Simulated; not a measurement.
MgBrI (Janus 1T monolayer) was relaxed with 4 functionals, cell and atoms free, the symmetry of the start kept (meshes: PBE 12×12×1, r2SCAN 6×6×1, PBEsol 6×6×1, LDA 6×6×1). Note: simulated data, non-magnetic, for a generated structure that need not be the stable one.

The LDA result:
```
Mg Br I
1.0
     3.93049    0.00000    0.00000
    -1.96524    3.40390    0.00000
     0.00000    0.00000   30.14677
Mg Br I
1 1 1
Direct
  0.00000 0.00000 0.30172
  0.33333 0.66667 0.34897
  0.66667 0.33333 0.24493
```
Periodic in the plane only; c spans the vacuum.

In-plane lattice: a = 3.930 Å, b = 3.930 Å, γ = 120.0°; thickness between the outer nuclei 3.14 Å. Mg has 3 Br at 2.68 Å and 3 I at 2.84 Å; Br has 3 Mg at 2.68 Å; I has 3 Mg at 2.84 Å.

(1) How does the cell change with PBEsol?

(2) What lattice does r2SCAN give?

(3) Held at the r2SCAN cell, what mean stress do LDA and PBE find, and does its sign point to their own minimum?

## Answers

(1) a = 3.987 Å; the area differs by +2.9 % from LDA's. Around Mg lie 3 Br at 2.71 Å and 3 I at 2.88 Å; around Br lie 3 Mg at 2.71 Å; around I lie 3 Mg at 2.88 Å.

(2) a = 4.038 Å; the area differs by +5.5 % from LDA's. Around Mg lie 3 Br at 2.74 Å and 3 I at 2.90 Å; around Br lie 3 Mg at 2.74 Å; around I lie 3 Mg at 2.90 Å.

(3) Yes. LDA -1.49 N/m, and its relaxed area is -5.2 % from r2SCAN's; PBE +0.34 N/m, and its relaxed area is +0.9 % from r2SCAN's. Compression counts positive, so a positive stress asks for a larger cell.

Wall time of the runs with 3 atoms in the input: LDA single point, 10 s; PBEsol relaxation, 13 s; PBE band structure, 16 s; LDA relaxation, 16 s; r2SCAN relaxation, 43 s; PBE relaxation, 43 s. They ran on 4 threads of Arm Neoverse N1. The times give a sense of scale, and aren't a controlled comparison. The hosts were shared with other jobs. The program was a development build.
